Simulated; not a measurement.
Method: DFT PBE, scalar-relativistic, plane waves, PAW. Settings: cutoff 420 eV, Γ-centred meshes spaced at most about 0.3 Å⁻¹ (2π included), Gaussian smearing. No spin polarisation.

All energies are static (0 K, no zero-point motion).

Two forms of ZnIn2Cl4 were relaxed alike.

A.

```xyz
7
Lattice="-2.5344 2.5344 7.7693 2.5344 -2.5344 7.7693 2.5344 2.5344 -7.7693" Properties=species:S:1:pos:R:3 pbc="T T T"
Zn    0.0000    0.0000    0.0000
In    0.0000    0.0000    5.6232
In    0.0000    0.0000    9.9154
Cl    0.0000    0.0000   13.1524
Cl    2.5344    0.0000    0.0000
Cl    0.0000    2.5344    0.0000
Cl    0.0000    0.0000    2.3862
```

B.

```xyz
7
Lattice="-3.7233 3.7233 4.0982 3.7233 -3.7233 4.0982 3.7233 3.7233 -4.0982" Properties=species:S:1:pos:R:3 pbc="T T T"
Zn    0.0000    0.0000    0.0000
In    0.0000    3.7233    2.0491
In    3.7233    0.0000    2.0491
Cl    1.6682    1.6682    0.0000
Cl    2.0551   -2.0551    4.0982
Cl    2.0551    2.0551    4.0982
Cl   -2.0551    2.0551    4.0982
```

Question: Which form is favoured at zero pressure, and by what margin per atom?

Answer: A is lower, by 24 meV/atom. A has the K2NiF4 type, space group I4/mmm (No. 139), 28.5 Å³/atom and a gap of 2.11 eV on its mesh; B has space group I4/mmm (No. 139), 32.5 Å³/atom and a gap of 2.25 eV. Counting Cl atoms around In and Zn (those within 1.25 times the shortest such distance or 1.15 times the sum of covalent radii; the shortest distance is added where it is long for a bond), A has Zn 6, In 9 from 3.2 Å and B has Zn 4, In 8 from 3.3 Å. The denser one is the lower, and pressure would at first widen the difference. In A, Zn is surrounded by 2 Cl at 2.39 Å and 4 Cl at 2.53 Å; In is surrounded by 5 Cl at 3.24–3.32 Å and 4 Cl at 3.59 Å; Cl on a site of symmetry 4mm has 1 Zn at 2.39 Å, 1 In at 3.24 Å, 4 Cl at 3.48 Å and 4 In at 3.59 Å; 1 more site not described. In B, Zn is surrounded by 4 Cl at 2.36 Å and 8 In at 4.25 Å; In has 8 Cl at 3.35 Å, 2 In at 4.10 Å and 4 Zn at 4.25 Å; around Cl lie 1 Zn at 2.36 Å, 2 Cl at 3.34 Å and 4 In at 3.35 Å. Both come from invented guesses.

Kohn–Sham gaps at this level usually fall short of measured ones. Cells relaxed within their symmetry can be saddle points.
